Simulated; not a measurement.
All numbers below come from DFT PBE, scalar-relativistic, plane waves, PAW. Cutoff 420 eV, Γ-centred meshes of about 0.25 Å⁻¹ or finer for metals and 0.3 Å⁻¹ for insulators (2π included), Gaussian smearing. No spin polarisation.

These are static total energies at zero pressure.

Two relaxed structures of MgZn2TeSe2:

A.

Space group P3m1 (No. 156). a = 4.212 Å, b = 4.212 Å, c = 10.466 Å, α = 90.00°, β = 90.00°, γ = 120.00°
| atom | site | symmetry | x | y | z |
| --- | --- | --- | --- | --- | --- |
| Mg | 1a | 3m. | 0.0000 | 0.0000 | 0.0182 |
| Zn | 1c | 3m. | 0.6667 | 0.3333 | 0.6483 |
| Zn | 1b | 3m. | 0.3333 | 0.6667 | 0.3393 |
| Te | 1c | 3m. | 0.6667 | 0.3333 | 0.9024 |
| Se | 1b | 3m. | 0.3333 | 0.6667 | 0.5760 |
| Se | 1a | 3m. | 0.0000 | 0.0000 | 0.2658 |

B.

Space group Cmc2_1 (No. 36). a = 12.775 Å, b = 7.308 Å, c = 6.859 Å, α = 90.00°, β = 90.00°, γ = 90.00°
```tsv
atom	site	symmetry	x	y	z
Mg	4a	m..	0.0000	0.1904	0.0206
Zn	8b	1	0.8235	0.6572	0.9885
Te	4a	m..	0.0000	0.8152	0.1113
Se	8b	1	0.8238	0.3407	0.1241
```

Problem. Which form is favoured at zero pressure, and by what margin per atom?

Solution. B is lower, by 51 meV/atom. A has space group P3m1 (No. 156), 26.8 Å³/atom and a gap of 0.44 eV on its mesh; B has space group Cmc2_1 (No. 36), 26.7 Å³/atom and a gap of 1.61 eV. Counting Se or Te atoms around Mg and Zn (for each partner element, those within 1.25 times its shortest distance or 1.15 times the sum of covalent radii, where it is the nearest in units of that sum or under 1.3), A and B both have Mg 4, Zn 4. Both come from trial cells of a structure search, whose lowest cell (I-4m2, 26.6 Å³/atom) lies 22 meV/atom below the lower of the two.

These runs have no spin–orbit coupling, which can matter for Te. Kohn–Sham gaps at this level usually fall short of measured ones. The missing spin–orbit coupling can work the other way here. With atoms moved at random, B came back. A had no clear such test and can be a saddle point. Some structure types and database cells were kept out of the candidates from the start, so a known form may be missing.

Cost: 3 of the runs behind this (PBE cell relaxation; inputs of 6 to 12 atoms) took 4.3 to 5.4 min of wall time each, on one thread of Arm Neoverse V2. Launch command: `dft run input.yaml --threads 1 --pin off --max-ram 2560MiB --backend cpu --events-out ev --progress --plain --runs-dir out`. The hosts were shared, and the program was a development build.
